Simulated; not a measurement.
EuGa2, settings compared

input.yaml:

```yaml
crystal:
  lattice:
    - [0.0, 7.82116878, 0.0]
    - [4.51555689, 0.0, 0.0]
    - [0.0, 0.0, 4.32259316]
  atoms:
    - { symbol: Eu, position: [0.0, 0.0, 0.0], spin: 6.8 }
    - { symbol: Eu, position: [0.5, 0.5, 0.0], spin: 6.8 }
    - { symbol: Ga, position: [0.33335, 0.99995, 0.5] }
    - { symbol: Ga, position: [0.83335, 0.49995, 0.5] }
    - { symbol: Ga, position: [0.16665, 0.49995, 0.5] }
    - { symbol: Ga, position: [0.66665, 0.99995, 0.5] }
kpoints:
  mp_grid: { grid: [3, 4, 4], shift: [0, 0, 0] }
magnetization:
  spin_polarized: true
scf:
  occupations: { method: fermi_dirac }
hamiltonian:
  pseudopotentials: { kind: paw }
  xc: pbe
basis:
  ecutwfc: 420
output:
  forces: true
  stress: true
  eigenvalues: true
```

Launch command:

```bash
dft run input.yaml --threads 1 --pin off --max-ram 2560MiB --backend cpu --events-out ev --progress --plain --runs-dir out
```

Origin of the cell: a known structure type with other elements, at an estimated volume, so it need not be a known compound.

The smearing width isn't typed, so it takes its default of 0.1 eV.

Output of this run (shortened):

```
SCF iter   1: F=—  HF=-32666.999869 eV  Δρ=2.95e-2  dr2=8.20e-1  dr2_m=5.98e-1  M=13.815 μB ∫|m|=13.875 μB
SCF iter   2: F=—  HF=-32667.314792 eV  Δρ=1.95e-2  dr2=4.08e-1  dr2_m=2.65e-1  M=13.828 μB ∫|m|=13.895 μB
SCF iter   3: F=—  HF=-32667.839449 eV  Δρ=1.10e-2  dr2=1.44e-1  dr2_m=5.63e-2  M=13.989 μB ∫|m|=14.071 μB  defer=8
SCF iter   4: F=—  HF=-32668.162192 eV  Δρ=4.93e-3  dr2=7.00e-2  dr2_m=5.56e-3  M=14.168 μB ∫|m|=14.264 μB  defer=14
SCF iter   5: F=—  HF=-32668.264483 eV  Δρ=1.64e-3  dr2=1.44e-2  dr2_m=8.48e-4  M=14.304 μB ∫|m|=14.405 μB  defer=23
[… 4 lines left out …]
SCF iter  10: F=—  HF=-32668.267457 eV  Δρ=1.27e-5  dr2=2.27e-6  dr2_m=4.91e-9  M=14.286 μB ∫|m|=14.386 μB  defer=33
SCF iter  11: F=—  HF=-32668.267457 eV  Δρ=2.77e-5  dr2=1.68e-6  dr2_m=2.52e-7  M=14.286 μB ∫|m|=14.386 μB  defer=33
SCF iter  12: F=—  HF=-32668.267457 eV  Δρ=2.04e-6  dr2=5.34e-8  dr2_m=2.48e-10  M=14.286 μB ∫|m|=14.386 μB  defer=33
SCF iter  13: F=-32668.267457 eV  HF=-32668.267457 eV  Δρ=6.37e-6  dr2=7.09e-8  dr2_m=1.39e-8  M=14.286 μB ∫|m|=14.386 μB
SCF iter  14: F=-32668.267457 eV  HF=-32668.267457 eV  Δρ=2.93e-6  dr2=1.24e-8  dr2_m=3.09e-9  M=14.286 μB ∫|m|=14.386 μB
SCF 1 converged in 14 iterations: F = -32668.267457 eV  dr2 = 1.24e-8
SCF converged after 14 iterations
an eigenvalue changed by more than its tolerance at an iteration that met the thresholds in force, so the SCF went on 1 time: the last check found none over its tolerance
Magnetization: 14.2855 μB (50.1428 up, 35.8572 down)
Absolute magnetization: 14.3838 μB (∫|ρ↑−ρ↓|, with the PAW one-centre terms)
Spin contamination: 0.0847 ħ² per cell (⟨S²⟩ above its minimum at these occupations)
Per-site moments (μB) at R_I (Å): [(6.807714, 1.396822), (6.807714, 1.396822), (0.006497, 1.075303), (0.006497, 1.075303), (0.006497, 1.075303), (0.006497, 1.075303)]
Free energy (F): -32668.267457 eV
Harris-Foulkes:  -32668.267457 eV  (|F-HF|=1.22e-8)
Internal energy: -32668.038439 eV  (E = F + TS)
E sigma→0 (E₀):  -32668.152948 eV
Entropy (-TS):   -0.229017 eV (-38.170 meV/atom)
Fermi energy:    9.539474 eV
--- Per-component energies (eV) ---
  E_band       = -214.791155
  E_kinetic    = 1165.717252
  E_local      = -11666.881860  (includes V_loc(G=0)·N_el)
  E_nonlocal   = 2624.562873
  E_hartree    = 5183.615934
  E_xc         = -632.904096
  E_vxc        = -639.964350  (∫ρ·V_xc dr)
  E_paw        = -20716.087555  (= ΣΔE_a)
  E_vpaw       = -2065.464032  (= ΣTr[D̂ρ^β])
  E_aug_tail   = -0.000466  (compensation charges beyond the density's cutoff)
  E_ewald      = -8626.060521
  E_smearing   = -0.229017  (= −TS)
[… 3 lines left out …]
  atom   2  Eu    -0.000555    -0.000000     0.000000
  atom   3  Ga     0.000278    -0.036462     0.000000
  atom   4  Ga     0.000278    -0.036462     0.000000
  atom   5  Ga     0.000278     0.036462     0.000000
  atom   6  Ga     0.000278     0.036462     0.000000
  max |Σ_I F_I| component: 4.50e-8 eV/Å
--- Stress (GPa, compression-positive) ---
       -3.038501       0.000000       0.000000
        0.000000      -4.209335       0.000000
        0.000000       0.000000      -3.141167
  P = ⅓ Tr σ = -3.4630 GPa (-34.630 kbar)
```

The same input was run again with these changes:

1. `basis.xc_grid` default → 3
2. `scf.occupations.method` fermi_dirac → tetrahedron; `scf.initial_density.chi_scale` default → 0.0
3. `kpoints.mp_grid.grid` [3, 4, 4] → [4, 6, 6]; `scf.mixing.preconditioner` default → ldos
4. `scf.occupations` { method: fermi_dirac } → { method: gaussian, width: 1.0 }; `scf.max_iter` default → 60

```json
{"run": "base", "end": "converged", "SCF iterations": "14", "P (GPa)": "-3.46", "max force component (eV/Å)": "0.036", "gap on mesh (eV)": "none", "moment (μB)": "14.29", "ΔE(σ→0) (meV/atom)": "0"}
{"run": "1", "end": "converged", "SCF iterations": "14", "P (GPa)": "-3.46", "max force component (eV/Å)": "0.036", "gap on mesh (eV)": "none", "moment (μB)": "14.29", "ΔE(σ→0) (meV/atom)": "0.00"}
{"run": "2", "end": "converged", "SCF iterations": "21", "P (GPa)": "-3.51", "max force component (eV/Å)": "0.025", "gap on mesh (eV)": "none", "moment (μB)": "14.15", "ΔE(σ→0) (meV/atom)": "-3.94"}
{"run": "3", "end": "converged", "SCF iterations": "12", "P (GPa)": "-3.42", "max force component (eV/Å)": "0.009", "gap on mesh (eV)": "none", "moment (μB)": "14.12", "ΔE(σ→0) (meV/atom)": "-12.45"}
{"run": "4", "end": "converged", "SCF iterations": "14", "P (GPa)": "-3.43", "max force component (eV/Å)": "0.002", "gap on mesh (eV)": "–", "moment (μB)": "13.69", "ΔE(σ→0) (meV/atom)": "-24.46"}
```

Energies are compared only where functional, datasets, charge and starting cell are the same.

Not properties of the system: run 4 (a smearing of electronvolts).

Caveats of the base run: f shells without a U or exact exchange are poorly placed; no spin-orbit coupling, though heavy elements are present; one start, so the magnetic state may not be the lowest; the k mesh is coarse if the cell is a metal.

Run 2: forces and stress under tetrahedra may miss the slope of the energy.
Run 4: wide smearing.

Time of the base run: 68 s on 1 thread of Intel(R) Xeon(R) Platinum 8488C (Sapphire Rapids), with other jobs on the host, peak memory 0.58 GiB, from the program's own first density.
